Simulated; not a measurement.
# Hf3SiO8: the cell at several levels of theory

How does the equilibrium cell of Hf3SiO8, tetragonal host depend on the functional? It is relaxed with PBE, r2SCAN and PBEsol. This is a trial cell built on a prototype, not taken from a measured structure, and it needn't be the compound's ground state.

Program: an electronic-structure code. PAW datasets, plane waves, zero pressure. These are computed values for a spin-unpolarised cell that may be hypothetical; none is a measurement.

**1. The cell**

This is the cell as the run starts from it, not yet at rest; its lengths are not the crystal's.

It is orthorhombic, Pmm2 (No. 25); conventional cell a = 3.403 Å, b = 6.806 Å, c = 4.946 Å, 9.55 Å³ an atom. Near Si stand 4 O at 1.96 Å; near Hf stand 4 O at 1.96 Å; near O stand 1 Hf at 1.96 Å and 1 Si at 1.96 Å; near O stand 2 Hf at 1.96 Å; near O stand 2 Si at 1.96 Å.

Structure file:

```cif
data_structure
_symmetry_space_group_name_H-M 'Pmm2'
_symmetry_Int_Tables_number 25
_cell_length_a 3.4028
_cell_length_b 6.8055
_cell_length_c 4.9462
_cell_angle_alpha 90.000
_cell_angle_beta 90.000
_cell_angle_gamma 90.000
_cell_volume 114.54
loop_
_atom_site_label
_atom_site_type_symbol
_atom_site_symmetry_multiplicity
_atom_site_Wyckoff_symbol
_atom_site_fract_x
_atom_site_fract_y
_atom_site_fract_z
_atom_site_occupancy
Si1 Si 1 c 0.50000 0.00000 0.50000 1
Hf1 Hf 2 g 0.00000 0.75000 0.00000 1
O1 O 2 h 0.50000 0.75000 0.30279 1
O2 O 1 a 0.00000 0.00000 0.19721 1
O3 O 1 a 0.00000 0.00000 0.69721 1
O4 O 2 h 0.50000 0.75000 0.80279 1
Hf2 Hf 1 d 0.50000 0.50000 0.50000 1
O5 O 1 b 0.00000 0.50000 0.19721 1
O6 O 1 b 0.00000 0.50000 0.69721 1
```

**2. Relaxation with PBE**

input.yaml

```yaml
crystal:
  lattice:
    - [3.4027603, 0.0, 0.0]
    - [0.0, 6.80552061, 0.0]
    - [0.0, 0.0, 4.94617999]
  atoms:
    - { symbol: Si, position: [0.5, 0.0, 0.5] }
    - { symbol: Hf, position: [0.0, 0.75, 0.0] }
    - { symbol: O, position: [0.5, 0.75, 0.30279212] }
    - { symbol: O, position: [0.0, 0.0, 0.19720788] }
    - { symbol: O, position: [0.0, 0.0, 0.69720788] }
    - { symbol: O, position: [0.5, 0.75, 0.80279212] }
    - { symbol: Hf, position: [0.5, 0.5, 0.5] }
    - { symbol: Hf, position: [0.0, 0.25, 0.0] }
    - { symbol: O, position: [0.5, 0.25, 0.30279212] }
    - { symbol: O, position: [0.0, 0.5, 0.19720788] }
    - { symbol: O, position: [0.0, 0.5, 0.69720788] }
    - { symbol: O, position: [0.5, 0.25, 0.80279212] }
kpoints:
  mp_grid: { grid: [8, 4, 6] }
hamiltonian:
  xc: pbe
scf:
  occupations: { method: fermi_dirac, width: 0.02 }
relax:
  f_tol: 0.005
  cell: {}
output:
  write_density: true
  write_potential: true
  elf: true
  volumetric_format: npy
```

After this run come: Relaxing with r2SCAN; Relaxing with PBEsol.

Before running it: what results should come out? Wanted: for each run, a; b; c; volume; space group; SCF geometries.

The runs gave:

| level | a (Å) | b (Å) | c (Å) | volume (Å³/atom) | space group | SCF geometries |
| --- | --- | --- | --- | --- | --- | --- |
| PBE | 3.431 | 7.164 | 5.447 | 11.156 | Pmm2 | 30 |
| r2SCAN | 3.392 | 7.130 | 5.384 | 10.849 | Pmm2 | 13 |
| PBEsol | 3.404 | 7.067 | 5.336 | 10.697 | Pmm2 | 17 |

In words: The first relaxation changed the volume by +16.9 % from the start. PBEsol gives the smallest cell and PBE the largest; they differ by 4.3 % in volume, a mean of 1.4 % in length. The meshes differ: PBE 8×4×6, r2SCAN 6×4×4, PBEsol 6×4×4.

Wall-clock times with 12 atoms in the input: PBEsol relaxation, 33 s; r2SCAN relaxation, 85 s; PBE relaxation, 92 s. They ran on one NVIDIA H100 GPU, with 2 threads of AMD EPYC 7R13 (Zen 3). The times give a sense of scale, and aren't a controlled comparison. The machines were shared with other jobs. The program was a development build.
